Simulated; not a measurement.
V₉Mo₆W₅: can entropy hold this alloy together?

Level of theory: DFT PBE, scalar-relativistic, plane waves, PAW.

Plane waves to 420 eV, a k mesh through Γ of 5×5×5 on the computed 20-atom cell and Gaussian smearing (0.10 eV); no spin polarisation.

Cells of 20 atoms on a bcc lattice, 5 W, 6 Mo, 9 V, each occupation relaxed without symmetry on a coarser mesh and computed once more. α is the first-shell Warren–Cowley parameter of unlike pairs (negative: unlike neighbours in excess, 0: random), given as its mean and root mean square over the pairs, since a mean near 0 can hide order that cancels. ΔH counts from the elements in their standard crystals.

```tsv
cell	mean α	rms α	ΔH (meV/atom)	V (Å³/atom)	rms shift from sites (Å)
1	-0.01	0.01	-88	14.80	0.03
2	-0.16	0.18	-93	14.78	0.02
3	0.08	0.15	-89	14.80	0.02
```

Q: Weigh the mixing energy against the ideal entropy.

A: Ideal mixing gives S = −k_B Σ x ln x = 1.067 k_B per atom (8.9 J/(mol K)), worth 92 meV/atom at 1000 K. The cell nearest to random, 1, has ΔH = -88 meV/atom. It is already below the pure elements, so the rivals are ordered compounds, not the elements: strong attraction usually means ordering on cooling. ΔH includes the cost of putting the elements on this lattice where they prefer another, and what the coarser relaxation leaves, which can only raise it; vibrational entropy is left out.

The final mesh leaves forces up to 0.05 eV/Å and stresses up to 0.5 GPa.

Spin–orbit coupling is left out, which can shift energies with elements as heavy as these.

Cost: 6 runs of about 48 core-minutes in all (earlier runs that led there not counted), on Arm Neoverse V1 (shared hosts).